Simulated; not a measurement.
AlSe3: from a trial structure to a relaxed crystal

Computed with DFT PBE, scalar-relativistic, plane waves, PAW.

The start puts AlSe3 on the sites of a reported Cu3Pd cell (P4/mmm, No. 123), with Al in place of Pd, Se in place of Cu, at a guessed volume.

The final relaxation ran on this input, with the default PAW datasets:

```yaml
crystal:
  lattice:
    - [4.8093944361, 0.0, 0.0]
    - [0.0, 4.8093944361, 0.0]
    - [0.0, 0.0, 3.4259956204]
  atoms:
    - { symbol: Al, position: [0.0, 0.0, 0.0] }
    - { symbol: Se, position: [0.0, 0.5, 0.5] }
    - { symbol: Se, position: [0.5, 0.0, 0.5] }
    - { symbol: Se, position: [0.5, 0.5, 0.0] }
basis:
  ecutwfc: 420
kpoints:
  mp_grid: { grid: [10, 10, 14] }
hamiltonian:
  xc: pbe
scf:
  occupations: { method: gaussian, width: 0.1 }
output:
  forces: true
  stress: true
  eigenvalues: true
relax:
  adjacent_minimum: "off"
  f_tol: 0.01
  max_steps: 80
  cell: { stress_tol: 0.05 }
```

Launched as:

```bash
dft run input.yaml --threads 1 --pin off --max-ram 2560MiB --backend cpu --events-out ev --progress --plain --runs-dir out
```

It took 38 s on 1 thread of Intel(R) Xeon(R) 6975P-C (Granite Rapids), on a shared host, peak memory 0.6 GiB.

End of the output:

```
SCF converged after 6 iterations
Free energy (F): -16943.713818 eV
Harris-Foulkes:  -16943.713818 eV  (|F-HF|=3.64e-12)
Internal energy: -16943.705628 eV  (E = F + TS)
E sigma→0 (E₀):  -16943.709723 eV
Entropy (-TS):   -0.008190 eV (-2.047 meV/atom)
Fermi energy:    10.306410 eV
--- Per-component energies (eV) ---
  E_band       = -1051.363435
  E_kinetic    = 372.560571
  E_local      = -7115.815423  (includes V_loc(G=0)·N_el)
  E_nonlocal   = -1772.729643
  E_hartree    = 3568.621479
  E_xc         = -350.397831
  E_vxc        = -321.074915  (∫ρ·V_xc dr)
  E_paw        = -6203.170028  (= ΣΔE_a)
  E_vpaw       = 648.454694  (= ΣTr[D̂ρ^β])
  E_aug_tail   = -0.001810  (compensation charges beyond the density's cutoff)
  E_ewald      = -5442.772944
  E_smearing   = -0.008190  (= −TS)
  E_closure    = 0.000000  (closes the sum)
  Σ components = -16943.713818   (vs F -16943.713818, Δ=0.00e0)
--- Forces (eV/Å), atoms counted from 1 ---
  atom   1  Al     0.00000000     0.00000000     0.00000000
  atom   2  Se     0.00000000     0.00000000     0.00000000
  atom   3  Se     0.00000000     0.00000000     0.00000000
  atom   4  Se     0.00000000     0.00000000     0.00000000
  max |Σ_I F_I| component: 3.47e-30 eV/Å
--- Stress (GPa, compression-positive) ---
       -0.006020       0.000000       0.000000
        0.000000      -0.006020       0.000000
        0.000000       0.000000      -0.001238
  P = ⅓ Tr σ = -0.0044 GPa (-0.044 kbar)
--- Relaxed structure (3 steps of the walk, 3 accepted, 1 SCFs on fresh bases) ---
  F+E_penalty+E_count = -16943.71381775 eV   max|allowed force component| = 1.097e-30 eV/Å   (the final SCF, on the basis selected at the relaxed cell)
  cell:  # Å, volume = 79.2923 Å³
    - [4.818776, 0.000000, 0.000000]
    - [0.000000, 4.818776, 0.000000]
    - [0.000000, 0.000000, 3.414741]
  atoms:
    - { symbol: Al, position: [0.000000, 0.000000, 0.000000] }
    - { symbol: Se, position: [0.000000, 0.500000, 0.5] }
    - { symbol: Se, position: [0.500000, 0.000000, 0.5] }
    - { symbol: Se, position: [0.500000, 0.500000, 0.000000] }
```

Absolute energies hang on the potentials; compare differences alone.

The result has space group P4/mmm (No. 123). Around Al lie 8 Se at 2.95 Å, 4 Se at 3.41 Å and 2 Al at 3.41 Å; around Se on Wyckoff site e (2 atoms of the primitive cell) lie 4 Al at 2.95 Å, 4 Se at 2.95 Å and 6 Se at 3.41 Å; around Se on Wyckoff site c (1 atom of the primitive cell) lie 8 Se at 2.95 Å, 4 Al at 3.41 Å and 2 Se at 3.41 Å.

Against the elements it lies at 0.26 eV/atom. Formation energies are uncorrected and refer to the elements' standard structures at the same level.

The k mesh leaves about 4 meV/atom of noise in metals.

Symmetry constrained the relaxation, so the result can be a saddle point.